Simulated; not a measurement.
# Li started in the widest void in diamond Ge, 65 atoms, charge +1

All numbers come from an electronic-structure code (PAW, plane waves, no spin–orbit coupling) at the single k point (¼, ¼, ¼) without its symmetry partners. The atoms were relaxed with PBEsol in a fixed cell; other functionals are single points on those atoms unless said otherwise. The valence top and gap of the host come from its small cell on a dense mesh, with the band extrema sought between the mesh points, lined up by the mean potential, PBEsol gap 0.00 eV, r²SCAN gap 0.35 eV. The charge correction uses an assumed dielectric constant of 16.0.

Cell: a = 11.351 Å, b = 11.351 Å, c = 11.351 Å, α = 90.00°, β = 90.00°, γ = 90.00°.

Nearest atoms after relaxation, from the placed atom (for vacancies from the middle of the vacant sites): Ge at 2.53 Å, Ge at 2.54 Å, Ge at 2.54 Å, Ge at 2.57 Å, Ge at 2.84 Å, Ge at 2.85 Å, Ge at 2.85 Å, Ge at 2.86 Å.

Chemical potentials μ are those of reference phases of the elements at zero temperature by the same functional (the usual solids, diamond for C, grey Sn, and the molecules H2, N2, O2, F2, Cl2, Br2 and S8).

```csv
functional,E(defect) − E(host) − Σ nμ + q·E_VBM (eV),monopole (eV),alignment (eV),formation energy at E_F = VBM (eV),moment (μB),"wall time, shared host"
PBEsol,-0.32,0.11,0.01,-0.20,0 (no spin),7.4 s on NVIDIA H100 (relaxation)
r²SCAN,-0.36,0.11,0.02,-0.23,0 (no spin),11 s on NVIDIA H100
```

Question: How does the monopole term follow by hand for this cubic cell?

Answer: q²·α·e²/(4πε₀)/(2εL) with the Madelung constant α = 2.837 and e²/4πε₀ = 14.40 eV·Å: 1 × 2.837 × 14.40 / (2 × 16.0 × 11.351) = 0.11 eV.

r²SCAN one-electron levels near the gap (the ten most localised at most), from the host's valence top, not corrected for the charge's images:

| level (eV) | spin | filling | atoms sharing it | element of the atom with most weight |
| --- | --- | --- | --- | --- |
| 0.58 | both | 0.00 | 64.6 | spread |

One k point and a cell of this size can leave errors of several tenths of an eV in such numbers.
